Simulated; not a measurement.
Method: DFT PBE, scalar-relativistic, plane waves, PAW. Settings: cutoff 420 eV, Γ-centred meshes spaced at most about 0.3 Å⁻¹, and about 0.25 Å⁻¹ or finer for metals (2π included), Gaussian smearing. No spin polarisation.

Each guess is relaxed in cell and atoms at zero pressure, on a coarse mesh first where it starts far from rest and then on a converged one. The steps can't lower the symmetry of the start, but it can rise. Energies are static (0 K, no zero-point motion).

Two unrelaxed guesses for La3HfO:

A.

```xyz
5
Lattice="4.9048 0.0000 0.0000 0.0000 3.5006 3.6019 0.0000 -3.5006 3.6019" Properties=species:S:1:pos:R:3 pbc="T T T"
La    2.4524   -1.8592    2.1438
La    2.4524    1.8592    2.1438
La    0.0000    0.0000    4.0335
Hf    2.4524    0.0000    3.6515
O     0.0000    0.0000    6.8078
```

B.

```xyz
5
Lattice="4.6178 0.0000 0.0000 0.0000 4.6178 0.0000 0.0000 0.0000 4.6178" Properties=species:S:1:pos:R:3 pbc="T T T"
La    2.3089    0.0000    0.0000
La    0.0000    2.3089    0.0000
La    0.0000    0.0000    2.3089
Hf    2.3089    2.3089    2.3089
O     0.0000    0.0000    0.0000
```

**Question.** Do they relax into the same structure? If not, which is lower?

**Answer.** No. B ends lower, by 0.34 eV/atom. A: Amm2 at 24.7 Å³/atom → Amm2 at 29.1 Å³/atom; B: Pm-3m at 19.7 Å³/atom → Pm-3m (antiperovskite type) at 26.2 Å³/atom. Counting Hf or La atoms around O (for each partner element, those within 1.25 times its shortest distance or 1.15 times the sum of covalent radii, where it is the nearest in units of that sum or under 1.3), the end of A has O 5 and the end of B has O 6. End of A. Conventional cell: a = 3.426 Å, b = 9.344 Å, c = 9.089 Å. La on a site of symmetry m is surrounded by 2 O at 2.50 Å, 3 La at 3.28–3.43 Å, 2 Hf at 3.39–3.45 Å and 4 La at 3.75–3.94 Å; Hf has 6 La at 3.37–3.45 Å and 2 Hf at 3.43 Å; O is surrounded by 1 La at 2.36 Å and 4 La at 2.50 Å; 1 more site not described. End of B. Conventional cell: a = 5.079 Å. Around La lie 2 O at 2.54 Å, 4 Hf at 3.59 Å and 8 La at 3.59 Å; Hf is surrounded by 12 La at 3.59 Å; O is surrounded by 6 La at 2.54 Å.

Ends held by symmetry can be saddle points. Spin–orbit coupling, which can matter for Hf, is left out. A magnetic state wasn't ruled out in cells without spin, among them Pm-3m, Amm2.
